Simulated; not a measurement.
What strain does to KH (h-MgO type)

KH, h-MgO type, relaxed with r2SCAN. Space group P6_3/mmc (No. 194), hexagonal; conventional cell a = 4.737 Å, c = 5.624 Å, 27.32 Å³ an atom. K has 5 H at 2.73–2.81 Å; H has 5 K at 2.73–2.81 Å.

The axes x, y and z are those of this cell:
```xyz
4
Lattice="4.7370 0.0000 0.0000 -2.3685 4.1024 0.0000 0.0000 0.0000 5.6235" Properties=species:S:1:pos:R:3 pbc="T T T"
K     0.0000    2.7349    1.4059
K     2.3685    1.3675    4.2177
H     2.3685    1.3675    1.4059
H     0.0000    2.7349    4.2177
```

Unstrained: With PBE the valence top lies at H and the conduction bottom at M, 3.489 eV higher; the smallest vertical gap, at k = (1/2, 0, 0.300), is 3.595 eV. r2SCAN gives an indirect gap of 3.719 eV, from H to M; the least direct gap is 3.862 eV at k = (0, -1/2, 1/4). HSE06 gives an indirect gap of 4.456 eV, from H to M; the least direct gap is 4.577 eV at k = (1/2, 0, 0.300). Meshes: PBE 6×6×4, r2SCAN 6×6×4, HSE06 6×6×4. Strains are changes of length per length, and xy shears are angles. After each strain the atoms were relaxed again with r2SCAN within the symmetry that the strain leaves, so tilts or polar shifts that break it weren't tested; points keep the names that they have in the unstrained zone. Note: simulated data, non-magnetic, for a generated structure that need not be the stable one.

Changes of the least gap in eV (an overlap counts as a negative gap):

| strain | volume change (%) | space group | PBE | r2SCAN | HSE06 | energy rise, r2SCAN (meV/atom) |
| --- | --- | --- | --- | --- | --- | --- |
| xy shear, engineering strain (angle) +4.04 % | 0.0 | P2_1/m | -0.014 | -0.004 | -0.009 | 0.2 |

Xy shear, engineering strain (angle) +4.04 %. HSE06: the gap goes from 4.456 to 4.447 eV (-0.009 eV); the edges go from H → M to Γ–H (0.99) → M. Stress change with r2SCAN, compression positive: xx -0.03, yy +0.01, zz -0.01, xy -0.06 GPa.

Where an edge lies off the special points, it is a point of the mesh or the k point where a search put PBE's edge or least direct gap, reused for the other functionals, whose own edges may lie a little apart.

Coordinates of k points refer to the reciprocal vectors of the primitive cell of the runs.

The meshes of the hybrids are coarse, so their gaps aren't converged to the digits shown.

Timing: 9 timed runs behind this (inputs of 4 atoms) took 3.9 s to 6.4 min of wall time each (median 36 s), on 2 to 4 threads (processor not recorded). Among them: PBE single point, 3.9 s on 4 threads; PBE band structure, 9.7 s on 2 threads; r2SCAN single point (2 runs), 9.7 to 13 s each on 2 to 4 threads; r2SCAN relaxation, 36 s on 2 threads; PBE relaxation, 71 s on 2 threads; HSE06 single point (2 runs), 4.6 to 6.4 min each on 2 to 4 threads. The times give a sense of scale, and aren't a controlled comparison. The program was a development build.
